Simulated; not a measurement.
# Ga2Au: the cost of one run

Method: DFT PBE, scalar-relativistic, plane waves, PAW.

2 further runs of the same task are left out: 2 set aside as unsound or not needed.

## 1. The starting structure

Symmetry: Fm-3m, No. 225, cubic system. Conventional cell: a = 6.214 Å, b = 6.214 Å, c = 6.214 Å, α = 90.00°, β = 90.00°, γ = 90.00°. Ga (site symmetry -43m) has 4 Au at 2.69 Å as nearest neighbours. Au (site symmetry m-3m) is surrounded by 8 Ga at 2.69 Å.

Structure file:

```xyz
6
Lattice="3.1068 3.1068 0.0000 -3.1068 3.1068 0.0000 0.0000 0.0000 6.2135" Properties=species:S:1:pos:R:3 pbc="T T T"
Ga   -1.5534    1.5534    4.6602
Ga    1.5534    1.5534    4.6602
Ga    1.5534    1.5534    1.5534
Ga   -1.5534    1.5534    1.5534
Au    0.0000    0.0000    0.0000
Au    0.0000    3.1068    3.1068
```

It goes back to an entry of the Materials Project, which need not be the stable form.

## 2. Zero strain

Contents of input.yaml:

```yaml
crystal:
  lattice:
    - [3.1067741472, 3.1067741472, 0.0]
    - [-3.1067741472, 3.1067741472, 0.0]
    - [0.0, 0.0, 6.2135482943]
  atoms:
    - { symbol: Ga, position: [0.0, 0.5, 0.75] }
    - { symbol: Ga, position: [0.5, 0.0, 0.75] }
    - { symbol: Ga, position: [0.5, 0.0, 0.25] }
    - { symbol: Ga, position: [0.0, 0.5, 0.25] }
    - { symbol: Au, position: [0.0, 0.0, 0.0] }
    - { symbol: Au, position: [0.5, 0.5, 0.5] }
basis:
  ecutwfc: 420
kpoints:
  mp_grid: { grid: [8, 8, 6] }
hamiltonian:
  xc: pbe
scf:
  occupations: { method: gaussian, width: 0.1 }
output:
  forces: true
  stress: true
  eigenvalues: true
```

Started as:

```
dft run input.yaml --threads 1 --pin off --max-ram 1331MiB --backend cpu --events-out ev --progress --plain --runs-dir out
```

What time and memory should one allow on 1 thread of an x86-64 CPU, shared host?

About 7.6 s, with a peak of 0.6 GiB.
